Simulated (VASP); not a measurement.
NaCrO2:

```xyz
4
Lattice="1.4991 0.8655 5.4422 -1.4991 0.8655 5.4422 0.0000 -1.7310 5.4422" Properties=species:S:1:pos:R:3 pbc="T T T"
Na    0.0000    0.0000    8.1632
Cr    0.0000    0.0000    0.0000
O     0.0000    0.0000    4.3543
O     0.0000    0.0000   11.9722
```

The cell was built by a generator and isn't the measured one.

| Property | Result |
| --- | --- |
| Program | VASP 6.6.1 |
| Task | relaxation of cell and atoms |
| Functional | PBEsol |
| Potentials or basis | VASP PAW PBE potentials, release 64 (Na_pv, Cr_pv, O) |
| Cutoff | 600 eV |
| k mesh | 7 × 7 × 7 |
| Occupations | fermi-dirac, width 0.05 eV |
| Spin | collinear spin, ferromagnetic start |
| Starting moments | [0.0, 3.0, 0.0, 0.0] μB |

At the start: pressure -7.6 GPa; volume 10.59 Å³/atom.

Question: How do energy, volume and symmetry change on relaxing?

Answer: Over 10 steps the energy falls by 19.4 meV/atom and the volume is 10.14 Å³/atom (-4.3 %); space group R-3m (No. 166, to 0.05 Å); moment 3.00 μB per cell.

The path:
```csv
step,energy change (eV),largest force (eV/Å),pressure (GPa),volume (Å³)
1,0.0000,0.7940,-7.58,42.36
2,-0.0432,0.5063,6.66,39.36
3,-0.0708,0.0298,0.65,40.47
4,-0.0765,0.0036,0.05,40.59
5,-0.0775,0.0227,-0.26,40.66
6,-0.0775,0.0252,-0.30,40.66
7,-0.0775,0.0266,-0.32,40.67
8,-0.0777,0.0314,0.09,40.55
9,-0.0777,0.0311,0.07,40.55
10,-0.0777,0.0024,-0.04,40.55
```

Final structure:
```xyz
4
Lattice="1.4927 0.8618 5.2540 -1.4927 0.8618 5.2540 0.0000 -1.7236 5.2540" Properties=species:S:1:pos:R:3 pbc="T T T"
Na    0.0000    0.0000    7.8811
Cr    0.0000    0.0000   15.7621
O     0.0000    0.0000    4.2277
O     0.0000    0.0000   11.5344
```

Caveat: the PAW data sets were made with another functional, which shifts forces and pressure a little; a cell with one magnetic atom can't hold antiferromagnetic order, which such compounds often take.

The PBEsol cell relaxation behind this (4 atoms in its input) took 18 min of wall time on one MPI rank of Intel Xeon Platinum 8488C (Sapphire Rapids). The command was `mpirun -np 1 vasp_std > vasp.out`. The host was shared with other jobs.
